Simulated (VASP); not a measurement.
# C: self-consistent run, by LTBOUNDLIBXC

C, Fd-3m (no. 227), 2 atoms in the cell. SCAN; PAW potentials C (PBE set).

| LTBOUNDLIBXC | Pressure (GPa) | Gap on the mesh (eV) | Time (s) |
|---|---|---|---|
| default | -4.18 | 4.531 | 20 |
| .True. | -4.18 | 4.531 | 18 |

## Input of the first row

INCAR:
```
SYSTEM = C
PREC = Accurate ; ENCUT = 520
EDIFF = 1E-7 ; ISMEAR = 0
SIGMA = 0.02 ; LREAL = .False.
LASPH = .True. ; ALGO = Normal
NELM = 100 ; ISIF = 2
LWAVE = .False. ; LCHARG = .False.
METAGGA = LIBXC ; LMIXTAU = .True.
LIBXC1 = MGGA_X_SCAN ; LIBXC2 = MGGA_C_SCAN
GGA_COMPAT = .False.
```

KPOINTS:
```
k-points
0
Gamma
  11 11 11
```

POSCAR:
```
C
1.0
    0.0000000000      1.7833700000      1.7833700000
    1.7833700000      0.0000000000      1.7833700000
    1.7833700000      1.7833700000      0.0000000000
C
2
Direct
    0.7500000000      0.7500000000      0.7500000000
    0.5000000000      0.5000000000      0.5000000000
```

Commands:
```
cat potpaw_PBE.64/C/POTCAR > POTCAR
mpirun -np 1 vasp_std > vasp.out
```

Changes of the last row against the first:
```
+ LTBOUNDLIBXC = True
```

VASP 6.6.1 took 20 s on 1 core (Intel Xeon Platinum 8559C (Emerald Rapids)), a shared host.
